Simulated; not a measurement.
**HgSe and its competing phases**

Method: DFT PBE, scalar-relativistic, plane waves, PAW. Settings: cutoff 420 eV, Γ-centred meshes spaced at most about 0.3 Å⁻¹, and about 0.25 Å⁻¹ or finer for metals (2π included), Gaussian smearing. No spin polarisation.

Energies over the elements count from the elements' standard structures at the same level, with no fitted energy shifts. The references include crystalline Hg.

These are static total energies at zero pressure. Spin–orbit coupling, which can matter for Hg, is left out. The reference form of Se is held partly by dispersion forces, which this level lacks.

The competitors are the elements and 1 reference phase of this chemical system (from databases or known types: HgSe), relaxed at the same level; other known phases may be missing.

The candidate was reached from: 4-connected net, two elements alternating.

```
Hg Se
1.0
     6.86897    0.00000    0.00000
    -3.43449    5.94871    0.00000
     0.00000    0.00000    4.34390
Hg Se
3 3
Direct
  0.66376 0.66376 0.00000
  0.33624 0.00000 0.33333
  0.00000 0.33624 0.66667
  0.00000 0.60763 0.16667
  0.39237 0.39237 0.50000
  0.60763 0.00000 0.83333
```

Q: Is it stable, and against what?

A: Not the lowest form: another structure of the same formula lies lower. Its formation energy is -0.158 eV/atom. The lowest competing phase at this composition is this:

| phase | space group | source | share of atoms | ΔE_f (eV/atom) |
| --- | --- | --- | --- | --- |
| HgSe | F-43m (No. 216) | COD | 1.0000 | -0.219 |

The candidate lies 61 meV/atom above this phase. The candidate matches no cell in the subsets of the Crystallography Open Database and the Materials Project at hand. Checks: unstable against strain. So it is a saddle point, neither stable nor metastable.
